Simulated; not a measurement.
SnGe built on the zincblende prototype, relaxed with r2SCAN. Space group F-43m (No. 216), cubic; conventional cell a = 6.131 Å, 28.81 Å³ an atom. Around Sn lie 4 Ge at 2.65 Å; around Ge lie 4 Sn at 2.65 Å.

```
Sn Ge
1.0
     0.00000    3.06559    3.06559
     3.06559    0.00000    3.06559
     3.06559    3.06559    0.00000
Sn Ge
1 1
Direct
  0.00000 0.00000 0.00000
  0.25000 0.25000 0.25000
```

The questions ask for values computed with an electronic-structure code on this geometry. Values at 0 K without nuclear motion; no magnetic order is allowed, and the phase may be a hypothetical one.

**Question.** Is there a gap with PBE, and of what kind?

**Answer.** With PBE the bands overlap by 0.05 eV (counted from 1, band 14 peaks at Γ and band 15 bottoms out at L): no gap.

**Question.** What does PBE+SOC give for the gap (8×8×8 mesh)?

**Answer.** With PBE+SOC the bands overlap by 0.19 eV (counted from 1, band 28 peaks at Γ and band 29 bottoms out at L): no gap.

**Question.** How does the gap change from PBE to r2SCAN (8×8×8)?

**Answer.** r2SCAN gives a gap of zero: filled and empty bands touch at Γ.

Only the levels marked +SOC include spin-orbit coupling.

Overlapping bands make a metal at that level, for which these meshes are coarse; small forces, stresses and energy differences are uncertain. A small overlap in a semilocal functional can be an artefact that a hybrid or GW lifts.

Set aside, since their points miss a band edge that the other levels read or their mesh is too coarse: PBE0.

Run times: 5 timed runs behind this (inputs of 2 atoms) took 5.1 to 20 s of wall time each (median 8.8 s), on 2 threads (processor not recorded). Among them: PBE band structure, 5.1 s; PBE relaxation, 7.2 s; r2SCAN single point, 8.8 s; r2SCAN relaxation, 20 s. Launch command: `dft run input.yaml --threads 2 --pin off --max-ram 2211MiB --backend cpu --events-out ev --progress --plain --runs-dir out`. This isn't a like-for-like benchmark. The program was a development build.
